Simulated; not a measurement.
# ScAs (rocksalt): a single-point run

Wanted: a converged single-point run for ScAs (rocksalt), and a check of what comes out. The structure is shown as the input types it.

Method: DFT PBE, scalar-relativistic, plane waves, PAW.

**1. Starting point**

The structure is cubic, space group Fm-3m (No. 225). Conventional cell: a = 10.369 Å, b = 10.369 Å, c = 10.369 Å, α = 90.00°, β = 90.00°, γ = 90.00°.

Coordinates:

```cif
data_structure
_symmetry_space_group_name_H-M 'Fm-3m'
_symmetry_Int_Tables_number 225
_cell_length_a 10.3689
_cell_length_b 10.3689
_cell_length_c 10.3689
_cell_angle_alpha 90.000
_cell_angle_beta 90.000
_cell_angle_gamma 90.000
_cell_volume 1114.81
loop_
_atom_site_label
_atom_site_type_symbol
_atom_site_symmetry_multiplicity
_atom_site_Wyckoff_symbol
_atom_site_fract_x
_atom_site_fract_y
_atom_site_fract_z
_atom_site_occupancy
Sc1 Sc 4 b 0.50000 0.00000 0.00000 1
As1 As 4 a 0.00000 0.00000 0.00000 1
```

**2. Input and run**

The input, input.yaml:

```yaml
crystal:
  lattice:
    - [0.0, 5.18446736, 5.18446736]
    - [5.18446736, 0.0, 5.18446736]
    - [5.18446736, 5.18446736, 0.0]
  atoms:
    - { symbol: Sc, position: [0.5, 0.5, 0.5] }
    - { symbol: As, position: [0.0, 0.0, 0.0] }
basis:
  ecutwfc: 420
  ecutrho_ratio: 4
kpoints:
  mp_grid: { grid: [8, 8, 8] }
hamiltonian:
  xc: pbe
scf:
  occupations: { method: gaussian, width: 0.05 }
  max_iter: 75
output:
  forces: true
  stress: true
```

Started as:

```
dft run input.yaml --threads 4 --pin off --max-ram 8192MiB --backend cpu --events-out ev --progress --plain --runs-dir out
```

What happens when this is run?

The run converged and reported no error. That alone doesn't make the input a sound one.

The structure is inflated by the factor 1.89 between bohr and ångström. The shortest distance in the input is 5.18 Å, between atoms 1 (Sc) and 2 (As).

Fix: divide the lengths by 1.8897.

Timing: of two timed runs behind this (inputs of 2 atoms), the shorter needed 0.53 s of wall time and the longer 6.3 s, on 4 threads of Arm Neoverse V1. Of these: PBE single point, 0.53 s. The hosts were shared, so the times are rough. The program was a development build.
